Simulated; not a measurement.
input.yaml

```yaml
crystal:
  lattice:
    - [2.3063479545, 0.0, 0.0]
    - [0.0, 2.3063479545, 0.0]
    - [0.0, 0.0, 2.3063479545]
  atoms:
    - { symbol: Cu, position: [0.0, 0.0, 0.0] }
hamiltonian:
  xc: pbe
  pseudopotentials:
    kind: paw
    paw:
      Cu: "pseudopotentials/Cu.paw"
basis:
  ecutwfc: 420
  fft_grid_basis: typed
kpoints:
  mp_grid: { grid: [21, 21, 21], shift: [0, 0, 0] }
magnetization:
  spin_polarized: false
scf:
  occupations: { method: fermi_dirac, width: 0.1 }
output:
  stress: true
```

Terminal output

```
Engine: dft, x86_64-unknown-linux-gnu
Pseudopotentials: kind: paw
Pseudopotential: Cu, paw, valence charge 19, recommended cutoff 420 eV (normal) 
Functional definition: PBE
  parameter kappa = 0.804
  parameter beta = 0.06672455060314922
  exchange = pbe_x(kappa = kappa, mu = beta*pi^2/3)
  correlation = pbe_c(beta = beta)
Crystal: 1 atoms, lattice volume = 12.268 Å³
Basis set: ecut = 420 eV, 251 PW (Γ)
Bands: 14, of which v1, the nominal top of the filled ones, is band 10 counted from 1 (9 counted from 0)
Symmetry: 48 space group operations
Space group: Pm-3m (ITA 221), of the structure as read, at distance tolerance 2.3e-5 Å
k-points: 286 of 9261
Non-local potential: Cu, projectors of the file, l = 0: 3, l = 1: 2, l = 2: 3, l = 3: 1
PAW form: soft (Blöchl's): semilocal exchange-correlation on the pseudo side does not see the compensation charge
PAW one-centre angular grid: Cu, 590 points (default); XC on 64 Gauss nodes
Initial density: superposition of atomic densities (neutral atoms: chi_scale 0, normalization atom), corrected by the library's trained network
Initial wavefunctions: pseudopotential atomic-orbital guess
Functional: x = pbe(κ = 0.804, μ = 0.2195149727645171), c = pbe(β = 0.06672455060314922)
SCF iter   1: F=—  HF=-6624.626681 eV  |F-HF|=—  |Δ(HF+E_count)|=         —  Δρ=4.30e-3  dr2=1.35e-3  ethr=1.77e-3  ⟨swp⟩=5.3  Hψ=20255  notcnv=0
SCF iter   2: F=—  HF=-6624.626697 eV  |F-HF|=—  |Δ(HF+E_count)|=   1.54e-5  Δρ=1.93e-3  dr2=3.15e-4  ethr=7.11e-6  ⟨swp⟩=2.0  Hψ=7599  notcnv=0
SCF iter   3: F=—  HF=-6624.626667 eV  |F-HF|=—  |Δ(HF+E_count)|=   2.98e-5  Δρ=4.91e-4  dr2=1.92e-5  ethr=1.66e-6  ⟨swp⟩=1.0  Hψ=3962  notcnv=0
SCF iter   4: F=—  HF=-6624.626661 eV  |F-HF|=—  |Δ(HF+E_count)|=   5.60e-6  Δρ=5.01e-5  dr2=8.75e-8  ethr=1.01e-7  ⟨swp⟩=2.3  Hψ=5343  notcnv=0
iter 5 did not close the SCF: its close was put off for the readings that it lacked (scf_convergence_deferred on its scf_iter line)
SCF iter   5: F=-6624.626662 eV  HF=-6624.626662 eV  |F-HF|=7.97e-9  |Δ(HF+E_count)|=   2.55e-7  Δρ=4.19e-6  dr2=7.84e-10  ethr=4.61e-10  ⟨swp⟩=2.0  Hψ=6696  notcnv=0
SCF iter   6: F=-6624.626662 eV  HF=-6624.626662 eV  |F-HF|=3.37e-9  |Δ(HF+E_count)|=   1.30e-9  Δρ=2.43e-6  dr2=3.46e-10  ethr=4.12e-12  ⟨swp⟩=2.0  Hψ=13732  notcnv=0
SCF 1 converged in 6 iterations: F = -6624.626662 eV  dr2 = 3.46e-10
SCF converged after 6 iterations
Free energy (F): -6624.626662 eV
Harris-Foulkes:  -6624.626662 eV  (|F-HF|=3.37e-9)
Internal energy: -6624.618651 eV  (E = F + TS)
E sigma→0 (E₀):  -6624.622656 eV
Entropy (-TS):   -0.008010 eV (-8.010 meV/atom)
Fermi energy:    15.791368 eV
--- Per-component energies (eV) ---
  E_band       = -374.742611
  E_kinetic    = 301.335699
  E_local      = -4234.884624  (includes V_loc(G=0)·N_el)
  E_nonlocal   = 391.804393
  E_hartree    = 1868.654576
  E_xc         = -89.626608
  E_vxc        = -115.671093  (∫ρ·V_xc dr)
  E_paw        = -1664.413392  (= ΣΔE_a)
  E_vpaw       = -454.634861  (= ΣTr[D̂ρ^β])
  E_aug_tail   = 0.000231  (compensation charges beyond the density's cutoff)
  E_ewald      = -3197.488927
  E_smearing   = -0.008010  (= −TS)
  E_closure    = -0.000000  (closes the sum)
  Σ components = -6624.626662   (vs F -6624.626662, Δ=0.00e0)
--- Stress (GPa, compression-positive) ---
       17.926531       0.000000       0.000000
        0.000000      17.926531       0.000000
        0.000000       0.000000      17.926531
  P = ⅓ Tr σ = 17.9265 GPa (179.265 kbar)
```

Timing: the PBE equation of state behind this took 4.4 s of wall time on one thread (processor not recorded). The program was a development build.
